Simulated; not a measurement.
Theory: DFT PBE, scalar-relativistic, plane waves, PAW. All cells share a 420 eV cutoff and Γ-centred k meshes spaced at most about 0.3 Å⁻¹ (about 0.25 or finer for metals, 2π included). Spin is collinear.

These are static total energies at zero pressure.

Question: Order these relaxed structures of GdAl₂N₃ by energy, lowest first, with the energy over the lowest of them.
A.
(parallel moments up to 6.8 μB)
```cif
data_structure
_symmetry_space_group_name_H-M 'P6/mmm'
_symmetry_Int_Tables_number 191
_cell_length_a 5.3102
_cell_length_b 5.3102
_cell_length_c 2.7126
_cell_angle_alpha 90.000
_cell_angle_beta 90.000
_cell_angle_gamma 120.000
_cell_volume 66.24
loop_
_atom_site_label
_atom_site_type_symbol
_atom_site_symmetry_multiplicity
_atom_site_Wyckoff_symbol
_atom_site_fract_x
_atom_site_fract_y
_atom_site_fract_z
_atom_site_occupancy
Gd1 Gd 1 a 0.00000 0.00000 0.00000 1
Al1 Al 2 c 0.66667 0.33333 0.00000 1
N1 N 3 g 0.50000 0.50000 0.50000 1
```

B.
(parallel moments up to 6.7 μB, with smaller opposite ones on N)
```cif
data_structure
_symmetry_space_group_name_H-M 'P4mm'
_symmetry_Int_Tables_number 99
_cell_length_a 3.8782
_cell_length_b 3.8782
_cell_length_c 6.2119
_cell_angle_alpha 90.000
_cell_angle_beta 90.000
_cell_angle_gamma 90.000
_cell_volume 93.43
loop_
_atom_site_label
_atom_site_type_symbol
_atom_site_symmetry_multiplicity
_atom_site_Wyckoff_symbol
_atom_site_fract_x
_atom_site_fract_y
_atom_site_fract_z
_atom_site_occupancy
Gd1 Gd 1 b 0.50000 0.50000 0.83598 1
Al1 Al 2 c 0.50000 0.00000 0.30772 1
N1 N 1 b 0.50000 0.50000 0.42175 1
N2 N 2 c 0.50000 0.00000 0.01534 1
```

Answer: A (0 meV/atom), B (84 meV/atom). Forms: A P6/mmm; B P4mm. Counting N atoms around Al and Gd (those within 1.25 times the shortest such distance or 1.15 times the sum of covalent radii, 1.27 where that leaves under three; a plus sign parts nearer from farther groups): A has Gd 12, Al 6; B has Gd 4+1, Al 1+2. Both come from invented guesses.

The 4f shell of Gd is treated without a Hubbard U, which places its levels poorly. The magnetic state reached may not be the lowest. Cells relaxed within their symmetry can be saddle points. Some structure types and database cells were kept out of the candidates from the start, so a known form may be missing.
